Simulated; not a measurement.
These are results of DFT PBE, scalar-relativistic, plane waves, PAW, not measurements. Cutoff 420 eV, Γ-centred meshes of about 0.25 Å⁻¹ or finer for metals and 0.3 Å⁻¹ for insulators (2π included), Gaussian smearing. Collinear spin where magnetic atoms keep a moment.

These are static total energies at zero pressure.

Compare these two cells of Na4AgS3, each relaxed at this level.

A. (ferromagnetic moments up to 0.3 μB) Space group R-3m (No. 166), trigonal, a = 4.558 Å, c = 28.295 Å. Na on its first site is surrounded by 3 S at 2.80 Å, 6 Na at 3.25–3.27 Å, 3 S at 3.63 Å and 1 Ag at 3.75 Å; Na on its second site is surrounded by 3 S at 2.70 Å, 1 S at 2.88 Å, 1 S at 3.09 Å, 3 Ag at 3.21 Å and 3 Na at 3.25 Å; around Ag lie 6 S at 2.91 Å, 6 Na at 3.21 Å and 2 Na at 3.75 Å; S on a site of symmetry 3m has 3 Na at 2.70 Å, 3 Ag at 2.91 Å and 1 Na at 3.09 Å; S on a site of symmetry -3m is surrounded by 8 Na at 2.80–2.88 Å.

B. (ferromagnetic moments up to 0.3 μB) Space group R-3m (No. 166), trigonal, a = 4.543 Å, c = 29.643 Å. Na on its first site is surrounded by 3 S at 2.75 Å, 1 S at 2.96 Å, 1 S at 3.14 Å, 3 Ag at 3.29 Å and 3 Na at 3.31 Å; Na on its second site is surrounded by 4 S at 2.79–2.84 Å and 6 Na at 3.23–3.31 Å; Ag is surrounded by 6 S at 2.87 Å and 6 Na at 3.29 Å; S on a site of symmetry 3m has 4 Na at 2.75–2.84 Å, 3 Ag at 2.87 Å, 1 Na at 3.14 Å and 3 S at 3.50 Å; around S on a site of symmetry -3m lie 6 Na at 2.79 Å and 2 Na at 2.96 Å.

Question: Which form is favoured at zero pressure, and by what margin per atom?

Answer: B is lower, by 39 meV/atom. A has space group R-3m (No. 166), 21.2 Å³/atom and no gap on its mesh; B has space group R-3m (No. 166), 22.1 Å³/atom and no gap. Counting S atoms around Ag and Na (those within 1.25 times the shortest such distance or 1.15 times the sum of covalent radii; a slash parts the counts of unlike sites), A has Na 3/5, Ag 6 and B has Na 4/5, Ag 6. The lower one is the more open, so pressure narrows the difference. Both come from trial cells of a structure search.

Another magnetic order may lie lower. Cells relaxed within their symmetry can be saddle points.

Cost: of two of the runs behind this (PBE cell relaxation; inputs of 8 atoms), the shorter took 3.9 min of wall time and the longer 26 min, on 1 to 4 threads of Arm Neoverse N1. Launch command of the longer: `dft run input.yaml --threads 1 --pin off --max-ram 2560MiB --backend cpu --events-out ev --progress --plain --runs-dir out`. The hosts were shared, and the program was a development build.
